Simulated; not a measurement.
# Mg2Sn: how the settings move a single-point run, part 2 of 2

Aim: see which settings change the result for Mg2Sn, by how much, and at what cost.

Reference level DFT, PBE, plane waves, PAW. Earlier steps stand in the parts before.

**6. Variant: exchange pbe, correlation pbe, coeff 0.15, omega 0.5**

Contents of input.yaml:

```yaml
crystal:
  lattice:
    - [0.0, 3.3799352825, 3.3799352825]
    - [3.3799352825, 0.0, 3.3799352825]
    - [3.3799352825, 3.3799352825, 0.0]
  atoms:
    - { symbol: Sn, position: [0.0, 0.0, 0.0] }
    - { symbol: Mg, position: [0.25, 0.25, 0.25] }
    - { symbol: Mg, position: [0.75, 0.75, 0.75] }
kpoints:
  mp_grid: { grid: [4, 4, 4] }
hamiltonian:
  xc: { exchange: pbe, correlation: pbe, exx: { coeff: 0.15, omega: 0.5 } }
scf:
  occupations: { method: fermi_dirac, width: 0.02 }
  n_extra_bands: 4
output:
  forces: true
  stress: true
  eigenvalues: true
```

Started as:

```
dft run input.yaml --threads 4 --pin off --max-ram 3686MiB --backend cpu --events-out ev --progress --plain --runs-dir out
```

The program printed, cut to the lines that bear on the results:

```text
Warning: output.stress: scf.convergence.dr2_threshold = 1e-7 eV (the SCF's general default) is looser than the 3e-10 eV advised for a printed stress (1e-10 eV for each atom of the cell: 3). What an SCF threshold leaves in a stress goes as its square root, and in the free energy as the [...]
Warning: output.stress: scf.exx.energy_threshold = 1e-6 eV is looser than the 3e-8 eV advised for a stress under a hybrid functional (1e-8 eV for each atom of the cell: 3). Every SCF of the exchange loop can meet its threshold on dr2 while the loop round them stops early: no threshold on [...]
Warning: RAYON_NUM_THREADS=4 ignored (pool sized by the plan → 4); use --threads N
scf.n_extra_bands = 4 over 17 filled bands (N_el = 34.0): the run solves 21 bands
[...]
Pseudopotentials: kind: paw
Pseudopotential: Sn, paw, valence charge 14, recommended cutoff 420 eV (normal), Sn.paw
Pseudopotential: Mg, paw, valence charge 10, recommended cutoff 420 eV (normal), Mg.paw
Functional definition: unnamed
[...]
Crystal: 3 atoms, lattice volume = 77.225 Å³
Basis set: ecut = 420 eV, 1459 PW (Γ), exchange–correlation on 64×64×64 points (8 copies of the dense FFT grid, shifted against one another)
[...]
hybrid outer 1: dexx = +4.791e-4 eV, tail = 6.06e-6 eV
[...]
Frozen-core exchange: fock
[...]
SCF iter   3: F=-9874.957334 eV  HF=-9874.957334 eV  |F-HF|=9.88e-10  |Δ(HF+E_count)|=   5.07e-9  Δρ=2.56e-6  dr2=5.75e-9  ethr=7.12e-11  ⟨swp⟩=4.0  Hψ=400  notcnv=0
[...]
hybrid outer 2: dexx = +3.967e-8 eV, tail = 1.54e-8 eV, Δε = 6.75e-4 eV (about 5.77e-5 eV left of the loop's levels)
hybrid SCF converged: 2 outer / 9 inner (+5 warm-up), last move |dexx| = 3.97e-8 eV, tail = 1.54e-8 eV
Stability not checked: this state was not tested for a lower state beside it, because the functional holds exact exchange (a hybrid, or Hartree-Fock), whose exchange loop this test does not read (fock_operator; see scf.lower_state_search)
Free energy (F): -9874.957334 eV
Frozen-core exchange: fock
[...]
E sigma→0 (E₀):  -9874.956724 eV
Entropy (-TS):   -0.001220 eV (-0.407 meV/atom)
Fermi energy:    6.963764 eV
[...]
--- Forces (eV/Å), atoms counted from 1 ---
  atom   1  Sn     0.00000000    -0.00000000     0.00000000
  atom   2  Mg    -0.00000000     0.00000000    -0.00000000
  atom   3  Mg    -0.00000000    -0.00000000    -0.00000000
[...]
--- Stress (GPa, compression-positive) ---
        0.938687      -0.000000       0.000000
        0.000000       0.938687      -0.000000
       -0.000000      -0.000000       0.938687
  P = ⅓ Tr σ = 0.9387 GPa (9.387 kbar)
--- Band table (eV; the first three rows and the last of 8) ---
[... band rows left out ...]
[...]
```

Wall time 12 s (4 threads of an Arm CPU, shared host); peak memory 0.91 GiB.


**7. Variant: exchange pbe, correlation pbe, coeff 0.05, omega 0.2078**

Contents of input.yaml:

```yaml
crystal:
  lattice:
    - [0.0, 3.3799352825, 3.3799352825]
    - [3.3799352825, 0.0, 3.3799352825]
    - [3.3799352825, 3.3799352825, 0.0]
  atoms:
    - { symbol: Sn, position: [0.0, 0.0, 0.0] }
    - { symbol: Mg, position: [0.25, 0.25, 0.25] }
    - { symbol: Mg, position: [0.75, 0.75, 0.75] }
kpoints:
  mp_grid: { grid: [4, 4, 4] }
hamiltonian:
  xc:
    exchange: pbe
    correlation: pbe
    exx: { coeff: 0.05, omega: 0.2078 }
scf:
  occupations: { method: fermi_dirac, width: 0.02 }
  n_extra_bands: 4
output:
  forces: true
  stress: true
  eigenvalues: true
```

Started as:

```
dft run input.yaml --threads 4 --pin off --max-ram 3686MiB --backend cpu --events-out ev --progress --plain --runs-dir out
```

The program printed, cut to the lines that bear on the results:

```text
Warning: output.stress: scf.convergence.dr2_threshold = 1e-7 eV (the SCF's general default) is looser than the 3e-10 eV advised for a printed stress (1e-10 eV for each atom of the cell: 3). What an SCF threshold leaves in a stress goes as its square root, and in the free energy as the [...]
Warning: output.stress: scf.exx.energy_threshold = 1e-6 eV is looser than the 3e-8 eV advised for a stress under a hybrid functional (1e-8 eV for each atom of the cell: 3). Every SCF of the exchange loop can meet its threshold on dr2 while the loop round them stops early: no threshold on [...]
Warning: RAYON_NUM_THREADS=4 ignored (pool sized by the plan → 4); use --threads N
scf.n_extra_bands = 4 over 17 filled bands (N_el = 34.0): the run solves 21 bands
[...]
[... 4 set-up lines as earlier in the session ...]
[...]
Crystal: 3 atoms, lattice volume = 77.225 Å³
Basis set: ecut = 420 eV, 1459 PW (Γ), exchange–correlation on 64×64×64 points (8 copies of the dense FFT grid, shifted against one another)
[...]
hybrid outer 1: dexx = +4.988e-5 eV, tail = 1.55e-7 eV
[...]
Frozen-core exchange: fock
[...]
SCF iter   2: F=-9873.166527 eV  HF=-9873.166527 eV  |F-HF|=3.69e-10  |Δ(HF+E_count)|=   3.31e-9  Δρ=9.78e-7  dr2=1.19e-9  ethr=2.07e-11  ⟨swp⟩=4.5  Hψ=472  notcnv=0
[...]
hybrid outer 2: dexx = +1.217e-9 eV, tail = 2.80e-9 eV, Δε = 1.57e-4 eV (about 2.81e-5 eV left of the loop's levels)
hybrid SCF converged: 2 outer / 8 inner (+5 warm-up), last move |dexx| = 1.22e-9 eV, tail = 2.80e-9 eV
Stability not checked: this state was not tested for a lower state beside it, because the functional holds exact exchange (a hybrid, or Hartree-Fock), whose exchange loop this test does not read (fock_operator; see scf.lower_state_search)
Free energy (F): -9873.166527 eV
Frozen-core exchange: fock
[...]
E sigma→0 (E₀):  -9873.166044 eV
Entropy (-TS):   -0.000966 eV (-0.322 meV/atom)
Fermi energy:    6.969676 eV
[...]
--- Forces (eV/Å), atoms counted from 1 ---
  atom   1  Sn     0.00000000    -0.00000000     0.00000000
  atom   2  Mg     0.00000000     0.00000000     0.00000000
  atom   3  Mg     0.00000000    -0.00000000    -0.00000000
[...]
--- Stress (GPa, compression-positive) ---
        0.997814       0.000000       0.000000
       -0.000000       0.997814       0.000000
        0.000000       0.000000       0.997814
  P = ⅓ Tr σ = 0.9978 GPa (9.978 kbar)
--- Band table (eV; the first three rows and the last of 8) ---
[... band rows left out ...]
[...]
```

It took 11 s on 4 threads of an Arm CPU, shared host; peak memory 0.91 GiB.

After a change of functional the difference of the totals has no physical meaning; pressure, gap, moments and forces, where computed, barely move.

**8. Changing settings: exchange pbe, correlation pbe, coeff 0.2, omega 0.1**

Contents of input.yaml:

```yaml
crystal:
  lattice:
    - [0.0, 3.3799352825, 3.3799352825]
    - [3.3799352825, 0.0, 3.3799352825]
    - [3.3799352825, 3.3799352825, 0.0]
  atoms:
    - { symbol: Sn, position: [0.0, 0.0, 0.0] }
    - { symbol: Mg, position: [0.25, 0.25, 0.25] }
    - { symbol: Mg, position: [0.75, 0.75, 0.75] }
kpoints:
  mp_grid: { grid: [4, 4, 4] }
hamiltonian:
  xc: { exchange: pbe, correlation: pbe, exx: { coeff: 0.2, omega: 0.1 } }
scf:
  occupations: { method: fermi_dirac, width: 0.02 }
  n_extra_bands: 4
output:
  forces: true
  stress: true
  eigenvalues: true
```

Started as:

```
dft run input.yaml --threads 4 --pin off --max-ram 3686MiB --backend cpu --events-out ev --progress --plain --runs-dir out
```

The program printed, cut to the lines that bear on the results:

```text
Warning: output.stress: scf.convergence.dr2_threshold = 1e-7 eV (the SCF's general default) is looser than the 3e-10 eV advised for a printed stress (1e-10 eV for each atom of the cell: 3). What an SCF threshold leaves in a stress goes as its square root, and in the free energy as the [...]
Warning: output.stress: scf.exx.energy_threshold = 1e-6 eV is looser than the 3e-8 eV advised for a stress under a hybrid functional (1e-8 eV for each atom of the cell: 3). Every SCF of the exchange loop can meet its threshold on dr2 while the loop round them stops early: no threshold on [...]
Warning: RAYON_NUM_THREADS=4 ignored (pool sized by the plan → 4); use --threads N
scf.n_extra_bands = 4 over 17 filled bands (N_el = 34.0): the run solves 21 bands
[...]
[... 4 set-up lines as earlier in the session ...]
[...]
Crystal: 3 atoms, lattice volume = 77.225 Å³
Basis set: ecut = 420 eV, 1459 PW (Γ), exchange–correlation on 64×64×64 points (8 copies of the dense FFT grid, shifted against one another)
[...]
Frozen-core exchange: fock
[...]
SCF iter   7: F=-9876.130541 eV  HF=-9876.130541 eV  |F-HF|=9.40e-10  |Δ(HF+E_count)|=   1.28e-7  Δρ=1.45e-6  dr2=2.40e-9  ethr=1.30e-12 (applied; sched 1.00e-12)  ⟨swp⟩=5.5  Hψ=589  notcnv=0
[...]
hybrid outer 3: dexx = +8.420e-6 eV, tail = 1.76e-8 eV, Δε = 4.53e-2 eV (about 5.93e-4 eV left of the loop's levels)
hybrid SCF converged: 3 outer / 17 inner (+5 warm-up), last move |dexx| = 8.42e-6 eV, tail = 1.76e-8 eV
Stability not checked: this state was not tested for a lower state beside it, because the functional holds exact exchange (a hybrid, or Hartree-Fock), whose exchange loop this test does not read (fock_operator; see scf.lower_state_search)
Free energy (F): -9876.130541 eV
Frozen-core exchange: fock
[...]
E sigma→0 (E₀):  -9876.130536 eV
Entropy (-TS):   -0.000011 eV (-0.004 meV/atom)
Fermi energy:    6.944479 eV
[...]
--- Forces (eV/Å), atoms counted from 1 ---
  atom   1  Sn    -0.00000000    -0.00000000    -0.00000000
  atom   2  Mg    -0.00000000    -0.00000000    -0.00000000
  atom   3  Mg    -0.00000000     0.00000000     0.00000000
[...]
--- Stress (GPa, compression-positive) ---
        0.095764       0.000000       0.000000
        0.000000       0.095764      -0.000000
       -0.000000       0.000000       0.095764
  P = ⅓ Tr σ = 0.0958 GPa (0.958 kbar)
--- Band table (eV; the first three rows and the last of 8) ---
[... band rows left out ...]
[...]
```

It took 14 s on 4 threads of an Arm CPU, shared host; peak memory 0.92 GiB.

After a change of functional the difference of the totals has no physical meaning; the pressure goes from 1.2 to 0.1 GPa and a gap of 0.32 eV opens on the mesh. At this fixed cell a lower pressure means that this functional prefers a smaller volume than the reference.

**9. Side by side**

What follows sums up all 2 parts.

| run | ending | energy change | pressure (GPa) | gap (eV) | force (eV/Å) | cycles | time |
| --- | --- | --- | --- | --- | --- | --- | --- |
| reference | converged | 0 | 1.2 | 0.00 | 0.00 | 6 | 0.72 s |
| 1: mixing.beta 0.05 | converged | 0.0 meV/atom | 1.2 | 0.00 | 0.00 | 7 | 0.73 s |
| 2: mp_grid.grid [8, 8, 1] | converged | +664.5 meV/atom | 3.7 | 0.00 | 0.24 | 7 | 1.3 s |
| 3: exchange pbe, correlation pbe, coeff 0.15, omega 0.1 | converged | not comparable | 0.3 | 0.18 | 0.00 | 16 | 12 s |
| 4: exchange pbe, correlation pbe, coeff 0.15, omega 0.5 | converged | not comparable | 0.9 | 0.00 | 0.00 | 14 | 12 s |
| 5: exchange pbe, correlation pbe, coeff 0.05, omega 0.2078 | converged | not comparable | 1.0 | 0.00 | 0.00 | 13 | 11 s |
| 6: exchange pbe, correlation pbe, coeff 0.2, omega 0.1 | converged | not comparable | 0.1 | 0.32 | 0.00 | 22 | 14 s |

Residual by cycle in the longest SCF loop of each run; runs are numbered as in the table. The quantity is the density residual dr2, in eV.

```csv
cycle,reference,run 1,run 2,run 3,run 4,run 5,run 6
1,0.0121,0.0121,0.15,0.00853,0.00306,5.3e-4,0.0156
2,4.7e-4,0.0107,0.0163,0.00361,1.8e-4,3.5e-5,0.0125
3,7.4e-5,0.00365,0.00139,0.00361,5.1e-5,1.0e-5,0.0128
4,3.0e-6,6.0e-4,8.7e-5,0.00335,4.7e-6,9.1e-7,3.8e-5
5,5.9e-8,3.4e-6,1.6e-5,0.00349,1.5e-6,1.5e-7,5.8e-6
6,1.4e-9,1.6e-7,5.8e-7,6.2e-4,3.3e-7,3.5e-8,6.3e-7
7,-,9.3e-9,1.5e-8,9.1e-5,-,-,1.5e-7
8,-,-,-,1.0e-6,-,-,1.4e-8
```

Of the converged runs whose energies compare with the reference's, «mp_grid.grid [8, 8, 1]» moves the energy most (+664.5 meV/atom) and «mixing.beta 0.05» least (0.0 meV/atom). Of the variants the dearest is «exchange pbe, correlation pbe, coeff 0.2, omega 0.1» (14 s), the cheapest «mixing.beta 0.05» (0.73 s), on a shared host.
